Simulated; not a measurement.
Candidate structures of BaS

These are results of an electronic-structure code, DFT, r2SCAN, all-electron LAPW, scalar-relativistic, not measurements.

Each cell is taken as listed (from a database or a relaxation; residual pressures are under 0.6 GPa and forces under 0.08 eV/Å), on meshes of about 0.2 Å⁻¹ spacing; energies are extrapolated to zero smearing, with no zero-point or thermal terms. Other structures, the observed one among them, may be missing from this set and lie lower. No run is spin-polarised.

No spin–orbit coupling, which matters for the heavy atoms here.

Problem. Order the structures by energy per atom, lowest first, and give the differences.
A.
```
Ba S
1.0
     0.00000    3.21305    3.21305
     3.21305    0.00000    3.21305
     3.21305    3.21305    0.00000
Ba S
1 1
Direct
  0.00000 0.00000 0.00000
  0.50000 0.50000 0.50000
```
(rocksalt type, relaxed by us; 12×12×12 mesh on the primitive cell, smearing 0.05 eV, P = 0.0 GPa)
B.
Space group F-43m (No. 216). a = 7.032 Å, b = 7.032 Å, c = 7.032 Å, α = 90.00°, β = 90.00°, γ = 90.00°
```json
{"atom": "Ba", "site": "4a", "symmetry": "-43m", "x": "0.0000", "y": "0.0000", "z": "0.0000"}
{"atom": "S", "site": "4d", "symmetry": "-43m", "x": "0.2500", "y": "0.2500", "z": "0.7500"}
```
(zincblende type, relaxed by us; 9×9×9 mesh on the primitive cell, smearing 0.08 eV, P = 0.1 GPa)

Solution. A (0 meV/atom), B (295 meV/atom).

Time and hardware: of two timed runs behind this (inputs of 2 atoms), the shorter needed 16 s of wall time and the longer 17 s, on one thread (processor not recorded). Launch command of the longer: `dft run input.yaml --threads 1 --pin off --max-ram 2048MiB --backend cpu --events-out ev --progress --plain --runs-dir out`. The program was a development build.
